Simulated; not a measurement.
The calculation used DFT PBE, scalar-relativistic, plane waves, PAW, and for the lanthanide a 4f-in-core norm-conserving potential. All cells share a 690 eV cutoff and Γ-centred k meshes spaced at most about 0.3 Å⁻¹ (about 0.25 or finer for metals, 2π included). No cell keeps a magnetic moment.

Temperature and zero-point effects are left out.

Question: Which of these relaxed structures of SmNbS3 is the lowest in energy?
A. Space group Pm-3m (No. 221), cubic, a = 4.770 Å. Sm has 12 S at 3.37 Å; Nb is surrounded by 6 S at 2.39 Å; S has 2 Nb at 2.39 Å, 4 Sm at 3.37 Å and 8 S at 3.37 Å.
B. Space group P4mm (No. 99), tetragonal, a = 4.840 Å, c = 4.952 Å. Around Sm lie 4 S at 2.80 Å, 4 S at 3.60 Å and 4 Nb at 3.68 Å; around Nb lie 6 S at 2.42–2.50 Å and 4 Sm at 3.68 Å; S on a site of symmetry 2mm has 2 Nb at 2.42 Å and 2 Sm at 2.80 Å; S on a site of symmetry 4mm has 2 Nb at 2.45–2.50 Å.

Answer: B. The other, A, lies 131 meV/atom higher. Forms: B P4mm; A cubic perovskite type, Pm-3m. Counting S atoms around Nb and Sm (those within 1.25 times the shortest such distance or 1.15 times the sum of covalent radii, 1.27 where that leaves under three): B has Sm 4, Nb 6; A has Sm 12, Nb 6. Both come from invented guesses.

Cells relaxed within their symmetry can be saddle points. Some candidate types were left out of the draw beforehand, so a known form may be missing.

The lanthanide is trivalent by construction, without f bands, f moments or other valences.
